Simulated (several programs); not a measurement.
# Many methods on one cell: AsSb (puckered monolayer)

AsSb as a puckered monolayer, relaxed with r2SCAN in the unnamed code, was computed with several methods. The sheet's in-plane cell has a = 4.913 Å, b = 3.945 Å (γ = 90.0°), and its outermost atoms lie 2.75 Å apart along the normal. As has 1 As at 2.44 Å and 2 Sb at 2.68 Å; Sb has 2 As at 2.68 Å and 1 Sb at 2.87 Å. The calculation is spin-unpolarised, and the structure need not be a phase that has been made.

```xyz
4
Lattice="4.9129 0.0000 0.0000 0.0000 3.9448 0.0000 0.0000 0.0000 28.6241" Properties=species:S:1:pos:R:3 pbc="T T F"
As    0.2381    0.0000   10.6982
Sb    2.0436    1.9724   10.8759
Sb    2.8693    1.9724    8.1241
As    4.6748    0.0000    8.3018
```
The sheet repeats along a and b alone.

Gaps and times are for a single point on this cell. Times are rough, from shared hosts (AMD EPYC 7R13 Processor; Arm Neoverse V2; NVIDIA H100 80GB HBM3), and each method has its own mesh and cell size. PM6 (MOPAC), PM7 (MOPAC), GFN1-xTB (tblite) treat a cluster of cells at its zone centre, which samples few k points: where these miss a band edge, the gap comes out too large for that reason alone. Gaps from k meshes are read at a limited set of points (mesh, symmetry points, PBE's band edges), so each method's own least gap may be somewhat smaller. xTB and the PM methods were fitted mostly to molecules, and can miss a solid's gap by electronvolts. Minimal bases can be far off for gaps. Times of the plane-wave ladder aren't listed, since it ran on unlike processors and cards. GLLB-SC's gap includes the derivative discontinuity. d marks a direct gap, i an indirect one (no mark: not told apart).

```csv
method,kind,gap (eV),atoms computed,processor time
GFN1-xTB (tblite),tight binding,1.34,cluster,–
PM6 (MOPAC),semi-empirical,5.14,cluster,–
light PBE (260 eV and a coarse mesh),light plane-wave,0.54 i,4,4 s
PBE/single zeta (GPAW),small basis,0.48 d,4,–
PM7 (MOPAC),semi-empirical,3.85,cluster,–
LDA,semilocal,0.52 d,4,–
PBE+SOC,semilocal,0.54 i,4,–
PBE,semilocal,0.57 i,4,–
r2SCAN,semilocal,0.76 i,4,–
HSE06,hybrid,1.02 i,4,–
r2SCAN0,hybrid,1.69 i,4,–
PBE0,hybrid,1.52 d,4,–
r2SCANh,hybrid,1.11 i,4,–
GLLB-SC (GPAW),model potential,1.06,4,–
HSE06+SOC,hybrid,0.99 i,4,–
```

Against HSE06 (1.02 eV) and with closed or daggered gaps left aside, the nearest gap at the points sampled is that of HSE06+SOC (-0.03 eV) and the farthest that of PM6 (MOPAC) (+4.12 eV). HSE06 is only a yardstick of convenience, and nearness to it can be luck.

Runs without a result: GFN2-xTB (tblite) (single point).

Only the rows marked +SOC include spin-orbit coupling.
